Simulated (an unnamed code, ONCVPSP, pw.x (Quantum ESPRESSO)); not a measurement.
Equation-of-state test of one ONCV potential (nitrogen)

ONCVPSP 4.0.1.1 (patched build) input, shortened (lines: element, Z, core and valence counts, functional; n l f; lmax; l rc ep ncon nbas qcut; lloc lpopt rc5 dvloc0; l nproj debl; icmod fcfact rcfact), PBE, scalar-relativistic:

```
  N 7.00    1    2        4      upf
    1    0    2.00
    2    0    2.00
    2    1    3.00
    2
    0    0.85    0.00    5   10    9.20
    1    2.05    0.00    3    6    8.50
    2    2.15    0.12    4    8    4.80
    4    3    0.75    0.00
    0    1    3.50
    1    2    2.20
    2    2    3.90
    3    2.50    1.10
```

Atomic tests: cutoffs needed: 30 Ha and 39 Ha (the cutoffs (Ha) at which the residual kinetic energy of the hardest occupied pseudo-wave falls to 1 and 0.1 mHa per electron); ghost test: no bound ghost flagged; GHOST(+) flags only above 600 eV; configuration tests: 1 of 4 tests not solved or not reliable.

Crystal test: bcc N in pw.x 7.5, no spin, 18³ k-points, Fermi–Dirac smearing 0.01 Ry, cutoffs 90/360 Ry. The lattice is a test structure that the element need not adopt, and mesh and smearing are coarse. Spin polarisation is left out.

pw.x input:

```
&control
  calculation='scf', prefix='x', pseudo_dir='./', outdir='./tmp', tstress=.true., disk_io='none'
/
&system
  ibrav=0, nat=1, ntyp=1, ecutwfc=90, ecutrho=360, nbnd=9,
  occupations='smearing', smearing='fd', degauss=0.01
/
&electrons
  conv_thr=1e-09, mixing_beta=0.4, electron_maxstep=70
/
ATOMIC_SPECIES
N 1.0 N.UPF
CELL_PARAMETERS angstrom
  -1.21908154 1.21908154 1.21908154
  1.21908154 -1.21908154 1.21908154
  1.21908154 1.21908154 -1.21908154
ATOMIC_POSITIONS crystal
N 0.0000 0.0000 0.0000
K_POINTS automatic
18 18 18 0 0 0
```

```bash
pw.x < N.scf.in > N.scf.out
```

Q: How does the run end?

A: It converges; the pressure is -0.31 GPa against -0.09 GPa from all-electron LAPW. The largest radius (2.15 bohr) exceeds half the bond length (2.00 bohr), so the spheres overlap, which is one possible source of error among others. Atomic configuration tests: 1 of 4 tests not solved or not reliable. The log shows:

```
     number of Kohn-Sham states=            9
     kinetic-energy cutoff     =      90.0000  Ry
     charge density cutoff     =     360.0000  Ry
     scf convergence threshold =      1.0E-09
     Exchange-correlation= PBE
     number of k points=   195  Fermi-Dirac smearing, width (Ry)=  0.0100
     iteration #  1     ecut=    90.00 Ry     beta= 0.40
     c_bands:  1 eigenvalues not converged
     total energy              =     -19.54487020 Ry
     estimated scf accuracy    <       0.00046131 Ry
     iteration #  2     ecut=    90.00 Ry     beta= 0.40
     total energy              =     -19.54495120 Ry
     estimated scf accuracy    <       0.00013850 Ry
     iteration #  3     ecut=    90.00 Ry     beta= 0.40
     total energy              =     -19.54496794 Ry
     estimated scf accuracy    <       0.00000573 Ry
     iteration #  4     ecut=    90.00 Ry     beta= 0.40
     total energy              =     -19.54496913 Ry
     estimated scf accuracy    <       0.00000002 Ry
     iteration #  5     ecut=    90.00 Ry     beta= 0.40
     total energy              =     -19.54496923 Ry
     estimated scf accuracy    <          7.5E-09 Ry
     iteration #  6     ecut=    90.00 Ry     beta= 0.40
     total energy              =     -19.54496926 Ry
     estimated scf accuracy    <       0.00000003 Ry
     iteration #  7     ecut=    90.00 Ry     beta= 0.40
     the Fermi energy is     8.9482 ev
!    total energy              =     -19.54496926 Ry
     estimated scf accuracy    <          8.0E-10 Ry
     smearing contrib. (-TS)   =      -0.00254860 Ry
     The total energy is F=E-TS. E is the sum of the following terms:
     one-electron contribution =       3.52947223 Ry
     hartree contribution      =       1.52915147 Ry
     xc contribution           =      -4.85462725 Ry
     ewald contribution        =     -19.74641711 Ry
     convergence has been achieved in   7 iterations
          total   stress  (Ry/bohr**3)                   (kbar)     P=       -3.14
     Message from routine punch:
     Nothing written, as per user request (disk_io='none')
```

Timing: one of the runs behind this, made with ONCVPSP, needed 3.8 s of wall time on one thread of AMD EPYC 7R43. The command was `oncvpsp.x < N.dat > N.out`. The machine was shared with other jobs.
